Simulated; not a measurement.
The calculation used an electronic-structure code, DFT PBE, scalar-relativistic, plane waves, PAW. All cells share a 420 eV cutoff and Γ-centred k meshes spaced at most about 0.3 Å⁻¹ (about 0.25 or finer for metals, 2π included). No spin polarisation.

These are static total energies at zero pressure.

Question: Which of these relaxed structures of Hf2AlN3 is the lowest in energy?
A.

```xyz
6
Lattice="-1.5659 1.5659 6.6701 1.5659 -1.5659 6.6701 1.5659 1.5659 -6.6701" Properties=species:S:1:pos:R:3 pbc="T T T"
Hf    0.0000    0.0000    4.4368
Hf    0.0000    0.0000    8.9034
Al    0.0000    0.0000    0.0000
N     0.0000    0.0000   11.3222
N     0.0000    0.0000    2.0180
N     0.0000    0.0000    6.6701
```

B.

```xyz
12
Lattice="3.3635 0.0000 0.0000 -1.6817 2.9129 0.0000 0.0000 0.0000 16.6701" Properties=species:S:1:pos:R:3 pbc="T T T"
Hf    0.0000    1.9419    5.6454
Hf    0.0000    1.9419   11.0913
Hf    1.6817    0.9710    2.7563
Hf    1.6817    0.9710   13.9805
Al    0.0000    1.9419    0.0038
Al    1.6817    0.9710    8.3388
N     0.0000    1.9419    1.9108
N     0.0000    1.9419    7.8483
N     0.0000    1.9419   13.2586
N     1.6817    0.9710    4.9235
N     1.6817    0.9710   10.2458
N     1.6817    0.9710   16.1834
```

C.

```xyz
12
Lattice="3.0707 0.0000 0.0000 -1.5353 2.6593 0.0000 0.0000 0.0000 16.1452" Properties=species:S:1:pos:R:3 pbc="T T T"
Hf    1.5353    0.8864    1.3485
Hf    1.5353    0.8864    6.7241
Hf    0.0000    1.7728   14.7967
Hf    0.0000    1.7728    9.4212
Al    1.5353    0.8864   12.1089
Al    0.0000    1.7728    4.0363
N     0.0000    0.0000   13.3548
N     0.0000    0.0000    2.7904
N     0.0000    0.0000    8.0726
N     0.0000    0.0000    0.0000
N     0.0000    0.0000    5.2822
N     0.0000    0.0000   10.8630
```

D.

```xyz
6
Lattice="3.1091 0.0000 0.0000 -1.5545 2.6925 0.0000 0.0000 0.0000 7.7408" Properties=species:S:1:pos:R:3 pbc="T T T"
Hf    0.0000    1.7950    5.1616
Hf    1.5545    0.8975    2.5791
Al    0.0000    0.0000    0.0000
N     1.5545    0.8975    6.6182
N     0.0000    0.0000    3.8704
N     0.0000    1.7950    1.1226
```

E.

```xyz
6
Lattice="3.3643 0.0000 0.0000 -1.6821 2.9135 0.0000 0.0000 0.0000 8.2999" Properties=species:S:1:pos:R:3 pbc="T T T"
Hf    0.0000    1.9424    8.2021
Hf    1.6821    0.9712    2.8031
Al    0.0000    0.0000    5.5880
N     0.0000    1.9424    6.0437
N     0.0000    0.0000    3.6426
N     1.6821    0.9712    0.6954
```

Answer: D. The next of these, A, lies 17 meV/atom higher. Forms: D P-3m1; A I4/mmm; E P3m1; C P6_3/mmc; B P6_3mc. Counting N atoms around Al and Hf (those within 1.25 times the shortest such distance or 1.15 times the sum of covalent radii, 1.27 where that leaves under three; a plus sign parts nearer from farther groups): D has Hf 6, Al 6; A has Hf 6, Al 2+4; E has Hf 4, Al 4; C has Hf 6, Al 6; B has Hf 4, Al 4. All come from invented guesses.

The k mesh leaves some 4 meV/atom of noise in the energy of each metallic cell. These runs have no spin–orbit coupling, which can matter for Hf. Cells relaxed within their symmetry can be saddle points. Some structure types and database cells were kept out of the candidates from the start, so a known form may be missing.
